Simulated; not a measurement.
**Au, omega (AlB2-type): geometry optimisation**

Theory: DFT, revPBE, plane waves (420 eV) with PAW, scalar-relativistic. (PAW data from PBE, frozen cores regenerated.)

k-point mesh 8×8×11, Fermi-Dirac smearing 0.1 eV, no spin polarisation. Cell and atoms relax.

Starting structure:

```yaml
crystal:
  lattice:
    - [4.5761069469, 0.0, 0.0]
    - [-2.2880534735, 3.9630248665, 0.0]
    - [0.0, 0.0, 2.8051535585]
  atoms:
    - { symbol: Au, position: [0.0, 0.0, 0.0] }
    - { symbol: Au, position: [0.3333333333, 0.6666666667, 0.5] }
    - { symbol: Au, position: [0.6666666667, 0.3333333333, 0.5] }
hamiltonian:
  xc: revpbe
  pseudopotentials:
    kind: paw
    paw:
      Au: "pseudopotentials/Au.paw"
basis:
  ecutwfc: 420
  fft_grid_basis: typed
kpoints:
  mp_grid: { grid: [8, 8, 11], shift: [0, 0, 0] }
magnetization:
  spin_polarized: false
scf:
  occupations: { method: fermi_dirac, width: 0.1 }
relax:
  max_steps: 60
  f_tol: 0.01
  cell: {}
```

Q: What cell does the relaxation end in?

A: P6/mmm with a = 4.772 Å, c = 2.852 Å (c/a = 0.598); 18.75 Å³ per atom against 16.96 at the start (10.6 %).

Q: How much energy does the relaxation gain?

A: 86.1 meV per atom.

Cost: the revPBE relaxation behind this (3 atoms in its input) took 13 s of wall time on 2 threads of Arm Neoverse V1. The host was shared, and the program was a development build.
